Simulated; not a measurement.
ThAs (PtS-type structure)

Computed with an electronic-structure code (plane waves, PAW, 420 eV cutoff): PBE, scalar-relativistic, no spin polarisation, 8×8×6 k-mesh, Gaussian smearing of 0.05 eV; PAW files: the program's generated set soft_2.

```
Th As
1.0
     4.30957    0.00000    0.00000
     0.00000    4.30957    0.00000
     0.00000    0.00000    7.67682
Th As
2 2
Cartesian
  0.0000 2.1548 0.0000
  2.1548 0.0000 3.8384
  0.0000 0.0000 1.9192
  0.0000 0.0000 5.7576
```

The start was a prototype's sites filled with these elements. The Crystallography Open Database lists the compound in space group Fm-3m (rock salt), so this is a trial structure.

The geometry was relaxed with PBE and stays fixed; the gap of the first row includes a band path, the others are on their meshes. A negative pressure means that the level wants a smaller cell.

```tsv
level	k-mesh	gap (eV)	P (GPa)	f electrons (Löwdin)	rough cost (core-min)
PBE	8×8×6	metal	0.0	0.53	–
PBE with spin–orbit coupling	8×8×6	metal	-0.2	0.51	1.2
HSE06	6×6×4	metal	-0.1	0.40	4
LDA	8×8×6	metal	-3.4	0.54	0.13
```

Problem. What do the gap and the pressure become under PBEsol (8×8×6)?

Solution. Gap zero (metallic), pressure -2.3 GPa; cost of the order of 8 core-seconds.

Problem. Give the gap and the pressure for r²SCAN (8×8×6, 500 eV).

Solution. Gap zero (metallic), pressure 0.1 GPa; cost about 22 core-seconds.

**Why the levels differ.**

To first order a pressure P at this geometry moves the equilibrium volume by ΔV/V ≈ P/B0, with B0 = 52 GPa from PBE's equation of state: PBEsol −2.26/52.1 = −4.3 %, about 34.1 Å³/atom; LDA −3.44/52.1 = −6.6 %, about 33.3 Å³/atom (from 35.64). These are estimates, not relaxations, and those over 6 % overshoot where the cell shrinks, since it stiffens.

The pressures rise from LDA over PBEsol to PBE. The gradient terms favour an uneven density and so weaken the binding; PBEsol's are smaller than PBE's, and LDA has none.

The hybrid's mesh is coarser. The hybrid's pressure is less tightly converged. Pressures are a third of the stress tensor's trace; costs are rough, on shared cores (AMD EPYC 9R45 96-Core Processor (Zen 5)).
